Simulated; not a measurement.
All numbers below come from an electronic-structure code, DFT PBE, scalar-relativistic, plane waves, PAW. All cells share a 420 eV cutoff and Γ-centred k meshes spaced at most about 0.3 Å⁻¹ (2π included). No spin polarisation.

These are static total energies at zero pressure.

Question: Order these relaxed structures of BaAgF3 by energy, lowest first, with the energy over the lowest of them.
1.

```
Ba Ag F
1.0
     1.92566   -5.95684    0.00000
     1.92566    5.95684    0.00000
     0.00000    0.00000    8.03849
Ba Ag F
2 2 6
Direct
  0.74836 0.25164 0.75000
  0.25164 0.74836 0.25000
  0.00000 0.00000 0.50000
  0.00000 0.00000 0.00000
  0.09309 0.90691 0.75000
  0.90691 0.09309 0.25000
  0.34480 0.65521 0.55977
  0.34480 0.65521 0.94023
  0.65521 0.34480 0.44023
  0.65521 0.34480 0.05977
```

2.

```
Ba Ag F
1.0
     4.33153    0.00000    0.00000
    -2.16577    3.75122    0.00000
     0.00000    0.00000    5.75954
Ba Ag F
1 1 3
Direct
  0.00000 0.00000 0.80596
  0.66667 0.33333 0.25966
  0.00000 0.00000 0.29492
  0.66667 0.33333 0.67094
  0.33333 0.66667 0.96852
```

Answer: 1 (0 meV/atom), 2 (22 meV/atom). Forms: cell 1 Cmcm; cell 2 P3m1. Counting F atoms around Ag and Ba (those within 1.25 times the shortest such distance or 1.15 times the sum of covalent radii, 1.27 where that leaves under three; a plus sign parts nearer from farther groups): cell 1 has Ba 8, Ag 2+4; cell 2 has Ba 8, Ag 4. Both come from invented guesses.

Cells relaxed within their symmetry can be saddle points. Some structure types and database cells were kept out of the candidates from the start, so a known form may be missing.
